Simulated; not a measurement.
Pressure against volume: ZrTi

```cif
data_structure
_symmetry_space_group_name_H-M 'P4/mmm'
_symmetry_Int_Tables_number 123
_cell_length_a 3.0582
_cell_length_b 3.0582
_cell_length_c 4.1660
_cell_angle_alpha 90.000
_cell_angle_beta 90.000
_cell_angle_gamma 90.000
_cell_volume 38.96
loop_
_atom_site_label
_atom_site_type_symbol
_atom_site_symmetry_multiplicity
_atom_site_Wyckoff_symbol
_atom_site_fract_x
_atom_site_fract_y
_atom_site_fract_z
_atom_site_occupancy
Ti1 Ti 1 a 0.00000 0.00000 0.00000 1
Zr1 Zr 1 d 0.50000 0.50000 0.50000 1
```

The runs use the primitive cell with vectors (3.058, 0.000, 0.000), (0.000, 3.058, 0.000), (0.000, 0.000, 4.166) Å, to which the k mesh refers.

The cell was built from the L10 type and relaxed in the same program, and has space group P4/mmm; it needn't be a known or the stable phase.

Methods: DFT, PBEsol, all-electron LAPW, scalar-relativistic; DFT, PBEsol, PAW with the program's default frozen-core files, scalar-relativistic.

For LAPW: a Γ-centred 13×13×10 k mesh, Fermi–Dirac smearing of 0.05 eV, basis error target 0.25 meV/atom, no spin polarisation. PAW takes a cutoff of 420 eV at this cell (files made with PBE, cores remade for this functional). The runs share mesh, smearing and spin set-up. Plane-wave (PAW) pressures include the program's estimate of the Pulay term.

The cell above is scaled evenly, with fractional coordinates and shape held.

```
V/V(cell)  V (Å³/atom)  P, LAPW (GPa)  P, PAW (GPa)
   0.9405       18.323              ?             ?
   0.9700       18.898           3.28          3.27
   1.0000       19.482          -0.01         -0.02
   1.0300       20.067          -2.90         -2.91
   1.0600       20.651          -5.44         -5.44
```

Q: Fill in the row V/V(cell) = 0.9405.

A: P, LAPW (GPa) = 6.95, P, PAW (GPa) = 6.94.

Q: What do Birch–Murnaghan fits to the pressures give?

A: LAPW: V0 = 19.48 Å³/atom, B0 = 103 GPa, B0′ = 3.3; PAW: V0 = 19.48 Å³/atom, B0 = 103 GPa, B0′ = 3.3.

PAW's V0 lies -0.01 % from the all-electron value and its B0 0.0 %. With shape and internal coordinates held, B0 is an upper bound to the relaxed modulus.

Cost: 10 timed runs behind this (inputs of 2 atoms) needed 11 s to 1.9 min of wall time each (median 52 s), on one thread of AMD EPYC (Zen 3). Launch command: `dft run input.yaml --threads 1 --pin off --max-ram 2048MiB --backend cpu --events-out ev --progress --plain --runs-dir out`. The hosts were shared with other jobs. The program was a development build.
